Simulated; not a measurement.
# A series in volume per atom on Ca2Si

Density functional stress and forces at fixed atoms, pressure and stress positive in compression, spin-unpolarised plane waves. The results are calculated, by an electronic-structure code.

Cell of the first row (space group Fm-3m, No. 225):
```
CELL_PARAMETERS angstrom
0.00000 3.37140 3.37140
3.37140 0.00000 3.37140
3.37140 3.37140 0.00000
ATOMIC_POSITIONS crystal
Si 0.00000 0.00000 0.00000
Ca 0.25000 0.25000 0.25000
Ca 0.75000 0.75000 0.75000
```

Settings of every row: periodic directions 3; functional HSE06; spin orbit no; potentials PAW; wave cutoff 420 eV; k mesh 4x4x4; smearing width 0 eV.

Limits: stress loosely converged; the cell comes from a prototype or a list of computed structures and needn't be the stable phase.

| row | volume per atom (Å³) | pressure (GPa) |
| --- | --- | --- |
| 1 | 25.546 | 10.2 |
| 2 | 27.781 | 4.7 |
| 3 | 29.226 | 2.1 |
| 4 | 30.581 | ? |
| 5 | 35.594 | -4.3 |

Question: what pressure should row 4 give?

Worked fit of pressure. Take u = (V_r/V)^(2/3) − 1 with V_r = 28.503 Å³ an atom, which is twice the finite (Eulerian) strain; such expansions in the strain, on which the Birch-Murnaghan equation of state is built, carry the rest volume and the bulk modulus. The shown rows have u = 0.07575, 0.01725, -0.01656, -0.13767. Least squares give pressure = 3.33 + 78.12 × u + 165.1 × u² GPa; a straight line predicts inner rows, each left out in turn, worse (root mean square 1.1 against 0.049 GPa). All shown rows lie on it to the printed digit. The pressure vanishes at u = -0.0474, or V = 30.66 Å³ an atom, and there the bulk modulus with atoms relaxed is B = −V dP/dV = (2/3)(1 + u) dP/du = 39.7 GPa. The withheld row has u = -0.04583, so the fit gives 3.33 + 78.12 × (-0.04583) + 165.1 × (-0.04583)² = 0.1 GPa.

The calculation gave 0.2 GPa. The fit lies 0.1 GPa (0.69 % of the column's range) below it, one unit of the last digit.

Timing: 5 timed runs behind this (HSE06 single point; inputs of 3 atoms) took 18 s to 3.2 min of wall time each (median 24 s), on 2 to 4 threads of Arm Neoverse N1 (where recorded). Launch command of the longest: `dft run input.yaml --threads 2 --pin off --max-ram 2211MiB --backend cpu --events-out ev --progress --plain --runs-dir out`. Some hosts were shared, so the times are rough. The program was a development build.
